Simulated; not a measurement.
A single-point calculation of PtSSe as a Janus 1T monolayer with the program, at the level HSE06. Cell and atoms come from a relaxation with r2SCAN.

Input file:
```yaml
crystal:
  lattice:
    - [3.61956372, 0.0, 0.0]
    - [-1.80978186, 3.1346341321, 0.0]
    - [0.0, 0.0, 29.8735123864]
  atoms:
    - { symbol: Pt, position: [0.0, 0.0, 0.3026626539] }
    - { symbol: S, position: [0.3333333333, 0.6666666667, 0.343450373] }
    - { symbol: Se, position: [0.6666666667, 0.3333333333, 0.2576976684] }
  periodic: [true, true, false]
kpoints:
  mp_grid: { grid: [6, 6, 1] }
  band_path:
    path:
      - [0.0, 0.0, 0.0]
      - [0.5, 0.0, 0.0]
      - [0.3333333333, 0.3333333333, 0.0]
      - [0.135417, 0.135417, 0.0]
      - [0.0, 0.234375, 0.0]
      - [0.2, 0.0, 0.0]
    npoints: 1
hamiltonian:
  xc: hse06
scf:
  occupations: { method: fixed }
  n_extra_bands: 4
output:
  forces: true
  stress: true
  eigenvalues: true
```

Wall time 24 s on 1 × NVIDIA H100 80GB HBM3 with 2 threads of AMD EPYC 7R13 Processor (Zen 3), on a shared host, load about 2.4 per core; peak host memory 3.6 GiB.

Main lines of the log:
```
Functional definition: HSE06
Crystal: 3 atoms, lattice volume = 338.945 Å³
Basis set: ecut = 420 eV, 6567 PW (Γ)
Bands: 24, of which v1, the nominal top of the filled ones, is band 20 counted from 1 (19 counted from 0)
Symmetry: 6 space group operations
Space group: P3m1 (ITA 156)
k-points: 7 of 36 (time reversal used)
Exchange kernel: α = 0.2500, screened, ω = 0.2079 Å⁻¹, Wigner–Seitz truncation, v(0) = 1046.3427 eV·Å³, q-mesh 6×6×1
preconditioner: auto → none  [insulator: Δε(μ)=2.432 eV  ℏωp=9.5 eV]
hybrid outer 1: dexx = +1.737e-2 eV, tail = 1.05e-4 eV
hybrid outer 2: dexx = +2.309e-6 eV, tail = 6.21e-8 eV, Δε = 2.52e-3 eV, ΔF = 7.92e-3 eV/Å
hybrid outer 3: dexx = +1.873e-9 eV, tail = 1.03e-9 eV, Δε = 1.49e-4 eV, ΔF = 4.15e-4 eV/Å
NSCF: frozen V_eff on 6 k-points
hybrid SCF converged: 3 outer / 16 inner (+5 warm-up)
Free energy (F): -18899.512161 eV
Fermi energy:    -6.594179 eV
--- Forces (eV/Å), atoms counted from 1 ---
  atom   1  Pt      0.00000      0.00000    -0.02082
  atom   2  S       0.00000      0.00000    -0.27444
  atom   3  Se      0.00000      0.00000      0.29530
--- 2D stress c σ (N/m, compression-positive) ---
       -1.126426       0.000000       0.000000
        0.000000      -1.126426       0.000000
        0.000000       0.000000       0.000000
  P = ½ c Tr σ = -1.1264 N/m
```

bands.tsv, columns around the gap (it counts bands from 0):
```tsv
# k_distance	band_15	band_16	band_17	band_18	band_19	band_20	band_21	band_22	band_23
# fermi_ev = -6.594179
# [0, 0, 0] at k_distance = 0.000000
# [0.5, 0, 0] at k_distance = 1.002220
# [0.3333333333, 0.3333333333, 0] at k_distance = 1.580852
# [0.135417, 0.135417, 0] at k_distance = 2.267976
# [0, 0.234375, 0] at k_distance = 2.511248
# [0.2, 0, 0] at k_distance = 2.950658
# levels_relative_to = fermi_ev
0.000	-3.604	-1.536	-0.581	0.000	0.000	3.959	3.959	5.610	6.428
1.002	-3.024	-2.843	-2.326	-1.991	-1.500	3.491	3.715	6.090	7.428
1.581	-3.803	-3.358	-2.396	-1.361	-1.114	2.493	3.037	7.584	9.396
2.268	-4.069	-2.612	-0.630	-0.490	-0.011	2.605	2.981	6.622	7.394
2.511	-3.866	-2.556	-0.666	-0.350	-0.168	2.293	3.537	6.570	7.153
2.951	-3.844	-2.419	-0.508	-0.203	-0.088	2.367	3.568	6.376	7.136
```
In order the rows are Γ, M, K, K–Γ (0.59), Γ–M (0.47), Γ–M (0.40).

With HSE06 the valence top lies at Γ and the conduction bottom at Γ–M (0.47 of the way from Γ), 2.29 eV higher; the smallest vertical gap, at Γ–M (0.40 of the way from Γ), is 2.46 eV. Edges are sought over the mesh and the listed points. With the atoms held, the mean in-plane stress is -1.1 N/m (compression positive). (The program warns that its thresholds are loose for a hybrid's stress.) The largest force is 0.30 eV/Å.

Note: simulated data, non-magnetic, for a generated structure that need not be the stable one.

No spin-orbit coupling is included; it can move band edges with weight on the heavy atoms by tenths of an eV.

The meshes of the hybrids are coarse, so their gaps aren't converged to the digits shown.
